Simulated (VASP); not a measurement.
# PbS: response to an epitaxial strain

PbS, P-6m2 (no. 187), 2 atoms in the cell. PBE, relaxations at fixed in-plane lattice; PAW potentials Pb_d, S (PBE set).

## Input

INCAR.step1:
```
SYSTEM = PbS
PREC = Accurate ; ENCUT = 450
EDIFF = 1E-8 ; ISMEAR = 0
SIGMA = 0.05 ; LREAL = .FALSE.
LASPH = .TRUE. ; NELM = 100
ALGO = Normal ; LWAVE = .FALSE.
LCHARG = .FALSE. ; IBRION = 2
NSW = 60 ; ISIF = 3
EDIFFG = -0.002 ; POTIM = 0.5
KPAR = 4
```

INCAR.step2, as INCAR.step1 but for:
```
- EDIFFG = -0.002
+ EDIFFG = -5E-4
+ LATTICE_CONSTRAINTS = .FALSE. .FALSE. .TRUE.
```

KPOINTS:
```
Automatic mesh
0
Gamma
  9 9 8
  0 0 0
```

POSCAR.step1:
```
PbS
1.0
    4.0896976900      0.0000000000      0.0000000000
   -2.0448488400      3.5417820900      0.0000000000
    0.0000000000      0.0000000000      3.7881670000
Pb S
1 1
Direct
    0.0000000000      0.0000000000      0.0000000000
    0.6666666700      0.3333333300      0.5000000000
```

POSCAR.step2:
```
PbS
1.0
    4.0858865750      0.0000000000      0.0000000000
   -2.0429432825      3.5384815676      0.0000000000
    0.0000000000      0.0000000000      3.7893644547
Pb S
1 1
Direct
    0.0000000000      1.0000000000      0.0000000000
    0.6666666700      0.3333333300      0.5000000000
```

POSCAR.step4:
```
PbS
1.0
    4.0654571421      0.0000000000      0.0000000000
   -2.0327285661      3.5207891598      0.0000000000
    0.0000000000      0.0000000000      3.7893644547
Pb S
1 1
Direct
    0.0000000000      1.0000000000      0.0000000000
    0.6666666700      0.3333333300      0.5000000000
```

POSCAR.step6:
```
PbS
1.0
    4.0756718586      0.0000000000      0.0000000000
   -2.0378359243      3.5296353637      0.0000000000
    0.0000000000      0.0000000000      3.7893644547
Pb S
1 1
Direct
    0.0000000000      1.0000000000      0.0000000000
    0.6666666700      0.3333333300      0.5000000000
```

POSCAR.step8:
```
PbS
1.0
    4.0961012915      0.0000000000      0.0000000000
   -2.0480506407      3.5473277715      0.0000000000
    0.0000000000      0.0000000000      3.7893644547
Pb S
1 1
Direct
    0.0000000000      1.0000000000      0.0000000000
    0.6666666700      0.3333333300      0.5000000000
```

POSCAR.step10:
```
PbS
1.0
    4.1063160079      0.0000000000      0.0000000000
   -2.0531579989      3.5561739755      0.0000000000
    0.0000000000      0.0000000000      3.7893644547
Pb S
1 1
Direct
    0.0000000000      1.0000000000      0.0000000000
    0.6666666700      0.3333333300      0.5000000000
```

Commands (each step's output is kept before the next begins):
```
cat potpaw_PBE.64/Pb_d/POTCAR potpaw_PBE.64/S/POTCAR > POTCAR
cp INCAR.step1 INCAR
cp POSCAR.step1 POSCAR
mpirun -np 4 vasp_std > vasp.out
# POSCAR: the relaxed cell with a and b scaled by 1
cp INCAR.step2 INCAR
cp POSCAR.step2 POSCAR
mpirun -np 4 vasp_std > vasp.out
cp CONTCAR POSCAR
mpirun -np 4 vasp_std > vasp.out
# POSCAR: the relaxed cell with a and b scaled by 0.995
cp POSCAR.step4 POSCAR
mpirun -np 4 vasp_std > vasp.out
cp CONTCAR POSCAR
mpirun -np 4 vasp_std > vasp.out
# POSCAR: the relaxed cell with a and b scaled by 0.9975
cp POSCAR.step6 POSCAR
mpirun -np 4 vasp_std > vasp.out
cp CONTCAR POSCAR
mpirun -np 4 vasp_std > vasp.out
# POSCAR: the relaxed cell with a and b scaled by 1.0025
cp POSCAR.step8 POSCAR
mpirun -np 4 vasp_std > vasp.out
cp CONTCAR POSCAR
mpirun -np 4 vasp_std > vasp.out
# POSCAR: the relaxed cell with a and b scaled by 1.005
cp POSCAR.step10 POSCAR
mpirun -np 4 vasp_std > vasp.out
cp CONTCAR POSCAR
mpirun -np 4 vasp_std > vasp.out
```

## Result

- d ln c / d ln a, c relaxed at each in-plane lattice: -0.54
- Biaxial modulus (GPa): 80

Cells held at set in-plane strains, c relaxed:

| In-plane strain (%) | c (Å) | In-plane stress (GPa, compression positive) | Energy (meV/atom) |
|---|---|---|---|
| -0.5 | 3.7997 | 0.40 | 0.4 |
| -0.2 | 3.7945 | 0.20 | 0.1 |
| 0.0 | 3.7894 | -0.00 | 0.0 |
| 0.2 | 3.7842 | -0.20 | 0.0 |
| 0.5 | 3.7792 | -0.40 | 0.3 |

VASP 6.6.1 took 117 s on 4 cores (Intel Xeon 6975P-C (Granite Rapids)), a shared host.
